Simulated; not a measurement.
Elements on the sites of an ideal hcp lattice, at a guessed lattice constant:

```yaml
crystal:
  lattice:
    - [4.43990, 2.56338, 0.00000]
    - [0.00000, 5.12676, 4.73590]
    - [4.43990, -2.56338, 4.73590]
  atoms:
    - { symbol: Li, position: [0.04167, 0.62500, 0.62500] }
    - { symbol: Li, position: [0.04167, 0.95833, 0.29167] }
    - { symbol: Li, position: [0.54167, 0.45833, 0.79167] }
    - { symbol: Li, position: [0.54167, 0.79167, 0.45833] }
    - { symbol: Li, position: [0.54167, 0.12500, 0.12500] }
    - { symbol: Li, position: [0.95833, 0.04167, 0.70833] }
    - { symbol: Li, position: [0.45833, 0.54167, 0.20833] }
    - { symbol: Al, position: [0.04167, 0.29167, 0.95833] }
    - { symbol: Al, position: [0.95833, 0.37500, 0.37500] }
    - { symbol: Al, position: [0.45833, 0.20833, 0.54167] }
    - { symbol: Cu, position: [0.95833, 0.70833, 0.04167] }
    - { symbol: Cu, position: [0.45833, 0.87500, 0.87500] }
```

Cell and atoms were relaxed without symmetry on coarser meshes and computed once more. These are results of an electronic-structure code, DFT PBE, scalar-relativistic, plane waves, PAW, not measurements.

Settings: cutoff 420 eV, Γ-centred mesh 8×6×5 on the computed 12-atom cell, Gaussian smearing of 0.10 eV; no spin polarisation.

The relaxation ran on 3×2×2 (shifted) and then 5×4×4 k points with a smearing of 0.1 eV, from sites shaken by 0.02 Å.

Problem. What does the relaxation give?

Solution. A volume of 15.11 Å³/atom and no gap on the mesh. It lies 0.10 eV/atom below the elements' standard states (static lattices, no corrections for gases). The atoms leave their sites by 0.34 Å (root mean square) and 0.49 Å at most, and the cell stretches by up to 9.9 % at fixed volume.

```xyz
12
Lattice="4.2069 2.8735 0.0122 0.3842 5.1325 4.4713 3.8251 -2.2037 4.4382" Properties=species:S:1:pos:R:3 pbc="T T T"
Li    6.7015    4.8801    5.6888
Li    1.3738    4.5302    5.4102
Li    5.2346    2.3171    5.7449
Li    4.0691    4.8587    5.5521
Li    2.6255    2.1044    1.1075
Li    3.3679    3.4286    7.8280
Li    3.0212    3.5543    3.3328
Al    3.8163   -0.3210    5.5547
Al    5.8394    3.6958    3.3414
Al    4.4306    1.0685    3.3207
Cu    4.5698    5.9170    3.3003
Cu    5.9089    3.9304    7.9384
```

The final mesh leaves forces up to 0.07 eV/Å and stresses up to 0.3 GPa: the relaxation ran on a coarser mesh, so the cell's shape, its bonds and its energy belong partly to that mesh.

Cost: 2 runs of about 4.2 core-minutes in all (earlier runs that led there not counted), on Arm Neoverse V2 (shared hosts).